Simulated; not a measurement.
# SnS2: a single-point run

The task is a single-point run on SnS2. The structure is shown as the input types it.

Computed with an electronic-structure code (density functional or hybrid calculation with the settings of its input, plane waves (as first typed), unless a step's input says otherwise).

2 further runs of the same task are left out: 1 for a known fault of the program, 1 that didn't finish.

## 1. The structure to begin with

Symmetry: P-3m1, No. 164, trigonal system. Conventional cell: a = 3.661 Å, b = 3.661 Å, c = 5.962 Å, α = 90.00°, β = 90.00°, γ = 120.00°. Sn (site symmetry -3m) is surrounded by 6 S at 2.57 Å. S (site symmetry 3m) has 3 Sn at 2.57 Å as nearest neighbours.

As a file:

```cif
data_structure
_symmetry_space_group_name_H-M 'P-3m1'
_symmetry_Int_Tables_number 164
_cell_length_a 3.6608
_cell_length_b 3.6608
_cell_length_c 5.9618
_cell_angle_alpha 90.000
_cell_angle_beta 90.000
_cell_angle_gamma 120.000
_cell_volume 69.19
loop_
_atom_site_label
_atom_site_type_symbol
_atom_site_symmetry_multiplicity
_atom_site_Wyckoff_symbol
_atom_site_fract_x
_atom_site_fract_y
_atom_site_fract_z
_atom_site_occupancy
Sn1 Sn 1 a 0.00000 0.00000 0.00000 1
S1 S 2 d 0.33333 0.66667 0.24559 1
```

## 2. The calculation

Input file input.yaml:

```yaml
crystal:
  lattice:
    - [3.6607548086, 0.0, 0.0]
    - [-1.8303774043, 3.1703066613, 0.0]
    - [0.0, 0.0, 5.9617808839]
  atoms:
    - { symbol: Sn, position: [0.0, 0.0, 0.0] }
    - { symbol: S, position: [0.3333333333, 0.6666666667, 0.2455905344] }
    - { symbol: S, position: [0.6666666667, 0.3333333333, 0.7544094656] }
kpoints:
  mp_grid: { grid: [6, 6, 4] }
hamiltonian:
  xc: pbe
scf:
  occupations: { method: fixed }
  n_extra_bands: 4
  max_iter: 82
output:
  forces: true
  stress: true
  eigenvalues: true
basis:
  ecutwfc: 120
```

The run is started by

```
$ dft run input.yaml --threads 4 --pin off --max-ram 3686MiB --backend cpu --events-out ev --progress --plain --runs-dir out
```

What happens when this is run?

This run ends as converged, with warnings (cutoff below recommended). Its log warns: «basis.ecutwfc = 120 eV is below the records' recommended 420 eV ...»

In the input, basis.ecutwfc is 120. With so few plane waves the basis is incomplete by a wide margin. The potentials' recommended cutoff is 420 eV.

Run again and compare: delete basis.ecutwfc (the default then holds).

Cost: of two timed runs behind this (inputs of 3 atoms), the shorter needed 0.24 s of wall time and the longer 0.6 s, on 4 threads (processor not recorded). For example: PBE single point, 0.6 s. The program was a development build.
